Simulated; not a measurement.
# Heating and cooling a random packing of Ga$_{2}$Si$_{3}$Au

A packing of 24 atoms, thrown in at random and pushed apart as soft spheres with like charges further apart (4 Au, 8 Ga, 12 Si) went through Langevin stages in a fixed cell of 17.42 Å³/atom, at one k point, without spin and with a Fermi–Dirac width of kT (0.05 eV at least). Computed with DFT PBE, scalar-relativistic, plane waves, PAW.

```
thermostat (K) duration (fs) friction (1/fs) cutoff (eV) mean T (K) mean P (GPa) mean square displacement (Å²)
          1690             72            0.030          320        1736           7.4                           0.21
          1690            303            0.030          420        1665           8.5                           0.46
          1220            204            0.030          420        1258           6.9                           0.26
           680            222            0.030          420         642           4.8                           0.20
           300            309            0.030          420         282           3.0                           0.14
```

Means run over the second half of a stage; pressure includes the kinetic part; displacements count from the stage's start, the atoms' common shift taken off. In so short a run the atoms moved about a bond length or less in the hot stages, so this is an annealed packing, not a quenched equilibrium liquid.

Cell and atoms were then relaxed on coarser meshes and computed once more: Settings: cutoff 420 eV, Γ-centred mesh 4×4×5 on the computed 24-atom cell, Gaussian smearing of 0.10 eV; no spin polarisation.

**Question.** What structure is left?

**Answer.** One draw of many: 18.26 Å³/atom with no gap on the mesh, 0.18 eV/atom above the elements' standard states (static lattices, no corrections for gases) (a random packing after short dynamics, relaxed).

Counting as bonded all pairs within 1.2 times the summed covalent radii:

```tsv
atom → neighbour	mean count	mean length (Å)	spread (Å)
Au → Au	1.00	2.96	0.00
Au → Ga	3.00	2.77	0.12
Au → Si	2.75	2.54	0.04
Ga → Au	1.50	2.77	0.12
Ga → Ga	0.75	2.81	0.13
Ga → Si	2.38	2.66	0.05
Si → Au	0.92	2.54	0.04
Si → Ga	1.58	2.66	0.05
Si → Si	2.67	2.49	0.06
```

Angles between all pairs of such bonds at an atom (mean ± spread): 101 ± 30° at Au, 102 ± 29° at Ga, 104 ± 28° at Si.

```yaml
crystal:
  lattice:
    - [7.74371, 0.11469, -0.43070]
    - [0.11369, 7.27190, -0.23266]
    - [-0.45845, -0.24418, 7.81780]
  atoms:
    - { symbol: Si, position: [0.10776, 0.62087, 0.83679] }
    - { symbol: Si, position: [0.58762, 0.41454, 0.44119] }
    - { symbol: Si, position: [0.81791, 0.05872, 0.12477] }
    - { symbol: Si, position: [0.27167, 0.52119, 0.43348] }
    - { symbol: Si, position: [0.21707, 0.85195, 0.51747] }
    - { symbol: Si, position: [0.73731, 0.03998, 0.80261] }
    - { symbol: Si, position: [0.16971, 0.34998, 0.66056] }
    - { symbol: Si, position: [0.84177, 0.72636, 0.13702] }
    - { symbol: Si, position: [0.71980, 0.38116, 0.74013] }
    - { symbol: Si, position: [0.00521, 0.21836, 0.93792] }
    - { symbol: Si, position: [0.55969, 0.66207, 0.21050] }
    - { symbol: Si, position: [0.79644, 0.70249, 0.82390] }
    - { symbol: Ga, position: [0.45407, 0.61023, 0.87378] }
    - { symbol: Ga, position: [0.40775, 0.33876, 0.13094] }
    - { symbol: Ga, position: [0.16417, 0.91206, 0.19065] }
    - { symbol: Ga, position: [0.21745, 0.95775, 0.83442] }
    - { symbol: Ga, position: [0.91948, 0.66515, 0.47455] }
    - { symbol: Ga, position: [0.56211, 0.76506, 0.55002] }
    - { symbol: Ga, position: [0.46034, 0.08829, 0.44073] }
    - { symbol: Ga, position: [0.94534, 0.07338, 0.57662] }
    - { symbol: Au, position: [0.87788, 0.31002, 0.34558] }
    - { symbol: Au, position: [0.48570, 0.98087, 0.09685] }
    - { symbol: Au, position: [0.09906, 0.50055, 0.13387] }
    - { symbol: Au, position: [0.45062, 0.21494, 0.79868] }
```

The final mesh leaves forces up to 0.26 eV/Å and stresses up to 0.7 GPa: the relaxation ran on a coarser mesh, so the cell's shape, its bonds and its energy belong partly to that mesh.

Spin-orbit coupling is left out, which matters for the bands of heavy elements.

Cost: 6 runs of about 56 core-minutes in all (earlier runs that led there not counted), on Arm Neoverse V2 (shared hosts).